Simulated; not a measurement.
La₂Lu₄O₉ on the sites of the B-type structure (relaxed group C2/m), relaxed with r2SCAN. Space group C2/m (No. 12), monoclinic; conventional cell a = 14.422 Å, b = 3.466 Å, c = 8.680 Å, β = 101.4°, 14.18 Å³ an atom. La is surrounded by 7 O at 2.34–2.60 Å; Lu is surrounded by 6 O at 2.18–2.39 Å; Lu is surrounded by 7 O at 2.21–2.77 Å; O is surrounded by 3 Lu at 2.20–2.38 Å and 2 La at 2.60 Å; O is surrounded by 4 Lu at 2.19–2.24 Å; O is surrounded by 1 Lu at 2.21 Å and 3 La at 2.34–2.59 Å; O is surrounded by 2 Lu at 2.18 Å and 2 La at 2.40–2.50 Å; O is surrounded by 6 Lu at 2.39–2.77 Å.

4 runs of the program on this cell differ in the functional (and in the settings that go with it). Levels are in eV from each run's valence top; v1 is the last filled band, c1 the first empty one.

Run A, mean stress +3.1 GPa (compression positive):
```
point     v5     v3     v1    c1    c2    c3
    Γ  -0.47  -0.19   0.00  3.28  4.12  4.62
    C  -0.59  -0.45  -0.06  4.35  4.67  4.96
   Y₂  -0.50  -0.48  -0.14  3.22  4.33  4.63
   M₂  -0.66  -0.27  -0.07  3.44  4.22  4.52
```

Run B, mean stress +0.5 GPa (compression positive):
```
point     v5     v3     v1    c1    c2    c3
    Γ  -0.55  -0.30   0.00  4.92  5.80  6.48
    C  -0.61  -0.43  -0.06  5.95  6.38  7.23
   Y₂  -0.61  -0.49  -0.21  4.79  6.18  6.34
   M₂  -0.70  -0.32  -0.07  5.02  6.00  6.39
```

Run C, mean stress 0.0 GPa (compression positive):
```
point     v5     v3     v1    c1    c2    c3
    Γ  -0.47  -0.17   0.00  3.72  4.59  5.17
    C  -0.59  -0.45  -0.06  4.75  5.16  5.57
   Y₂  -0.49  -0.45  -0.12  3.64  4.83  5.15
   M₂  -0.65  -0.26  -0.05  3.83  4.75  5.02
```

Run D, mean stress +0.5 GPa (compression positive):
```
point     v5     v3     v1    c1    c2    c3
    Γ  -0.56  -0.31   0.00  5.65  6.56  7.24
    C  -0.62  -0.43  -0.06  6.70  7.14  7.99
   Y₂  -0.62  -0.50  -0.22  5.54  6.94  7.10
   M₂  -0.71  -0.32  -0.07  5.77  6.75  7.15
```

Q: Match the runs to PBE, r2SCAN, HSE06, PBE0.

A: A is PBE, B is HSE06, C is r2SCAN, D is PBE0. In order of the gap: PBE 3.22, r2SCAN 3.64, HSE06 4.79, PBE0 5.54 eV. The stress vanishes for r2SCAN, which relaxed the cell.

Values at 0 K without nuclear motion; spin polarisation is off, and the phase may be a hypothetical one.

Spin-orbit coupling is left out.

The program warns that its thresholds are loose for a hybrid's stress.

The meshes of the hybrids are coarse, so their gaps aren't converged to the digits shown.

Wall time of the runs with 15 atoms in the input: PBE band structure, 12 s; r2SCAN single point, 23 s; r2SCAN relaxation, 66 s; PBE relaxation, 86 s; PBE0 single point, 1.9 min; HSE06 single point, 2 min. They ran on one NVIDIA H100 GPU, with 2 threads of AMD EPYC 7R13 (Zen 3). Each time covers all that its run computed. The hosts were shared, and the program was a development build.
